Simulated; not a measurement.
## AlIn7: a first pass over candidate cells

Theory: DFT PBE, scalar-relativistic, plane waves, PAW. The screen uses 420 eV, coarse Γ-centred meshes (up to 0.6 Å⁻¹ on the start cell), Gaussian smearing of 0.2 eV, tolerances of 0.08 eV/Å and 0.8 GPa and 16 steps at most, with the symmetry of each start kept. No spin polarisation. Energies are free energies per atom, good to about 0.1 eV/atom between metallic cells, end volumes are rough, and groups of ends are read at 0.1 Å.

The candidates are structure types from databases with the species swapped, cells proposed by chemical analogy and random cells on Wyckoff sites, with guessed sizes.

```
 #                     made from                                 sites  V start (Å³/atom)
 1         random sites (P6/mmm)                      Al 1b; In 6m, 1a               23.9
 2         random sites (P6/mmm)                      Al 1b; In 6i, 1a               27.8
 3   proposed by analogy (P-6m2)              Al 1a; In 2h, 2g, 2h, 1b               23.1
 4  proposed by analogy (P4/mmm)              Al 1a; In 2h, 1b, 2h, 2g               23.1
 5            Mg7Cu cell (P-6m2)                  Al 1e; In 3j, 3k, 1b               30.7
 6          random sites (Pm-3m)                      Al 1a; In 6e, 1b               23.9
 7          random sites (F-43m)                     Al 4c; In 24f, 4b               26.8
 8  proposed by analogy (P4/nmm)  Al 2c; In 2c, 2c, 2c, 2c, 2c, 2c, 2c               23.1
 9            Si7Ge cell (P-43m)                      Al 1a; In 4e, 3c               31.5
10          random sites (Pm-3m)                      Al 1a; In 6f, 1b               24.2
11          random sites (F-43m)                     Al 4b; In 24g, 4a               25.0
12            LiMg7 cell (P-6m2)                  Al 1f; In 3k, 3j, 1c               32.4
13          random sites (F-43m)                     Al 4c; In 24g, 4b               27.8
14          random sites (Fm-3m)                     Al 4a; In 24e, 4b               24.6
15            Zn7Mo cell (Fm-3m)                     Al 4a; In 24d, 4b               23.0
16            Mg7Sn cell (P-6m2)                  Al 1a; In 3j, 3k, 1d               29.5
17   proposed by analogy (Im-3m)                      Al 2a; In 8c, 6b               23.1
18            CaMg7 cell (P-6m2)                  Al 1b; In 3k, 3j, 1e               32.4
19            Mg7Al cell (P-6m2)                  Al 1a; In 3j, 3k, 1f               31.0
20   proposed by analogy (Fm-3m)                     Al 4a; In 24d, 4b               23.1
21            CuPt7 cell (Fm-3m)                     Al 4b; In 4a, 24d               23.1
22            Fe7Co cell (Im-3m)                      Al 2a; In 6b, 8c               24.9
23          random sites (P-6m2)                      Al 1a; In 6n, 1e               26.5
24          random sites (Fm-3m)                     Al 4b; In 24e, 4a               28.2
```

**Question.** Rank the ends, and say which starts fall together.

**Answer.** The lowest end has space group P4/nmm (No. 129) and 25.8 Å³/atom; only candidate 8 reaches it. The lowest start before relaxing, candidate 22, ends close behind. 6 other ends lie within 0.1 eV/atom of it, so the top isn't resolved yet.

```csv
#,E start (eV/atom),E end (eV/atom),end group,V end (Å³/atom),finished,same end as
8,0.14,0.00,P4/nmm,25.8,yes,-
11,0.15,0.03,Fm-3m,25.7,yes,-
15,0.07,0.03,Fm-3m,25.8,yes,11
20,0.07,0.03,Fm-3m,25.8,yes,11
21,0.07,0.03,Fm-3m,25.8,yes,11
4,0.18,0.04,P4/mmm,26.4,yes,-
3,0.12,0.05,P-6m2,26.2,yes,-
17,0.10,0.05,Im-3m,26.2,yes,-
22,0.06,0.05,Im-3m,26.2,yes,17
12,0.17,0.06,P-6m2,26.5,yes,-
5,0.13,0.06,P-6m2,26.6,yes,12
18,0.17,0.06,P-6m2,26.6,yes,12
19,0.14,0.06,P-6m2,26.6,yes,12
16,0.10,0.06,P-6m2,26.3,yes,12
2,0.53,0.10,P6/mmm,27.0,yes,-
13,0.26,0.13,F-43m,30.6,yes,-
23,2.36,0.20,P-6m2,30.6,yes,-
7,0.40,0.26,F-43m,32.1,yes,-
1,6.15,0.34,P6/mmm,39.2,yes,-
9,0.51,0.39,P-43m,37.3,yes,-
14,2.31,0.52,Fm-3m,44.2,yes,-
24,2.55,0.52,Fm-3m,43.2,yes,14
6,6.57,0.81,Pm-3m,66.0,yes,-
10,8.52,1.06,Pm-3m,77.3,yes,-
```

Energies count from the lowest end; groups are read at 0.1 Å. Ends are matched loosely, so a merged end can be a slightly distorted copy, and ends listed apart can be strained forms of one structure.

The runs shown took about 38 CPU minutes on AMD EPYC (Zen 3), a shared host. Some types were kept out of the candidates beforehand, so the set may lack a known form.
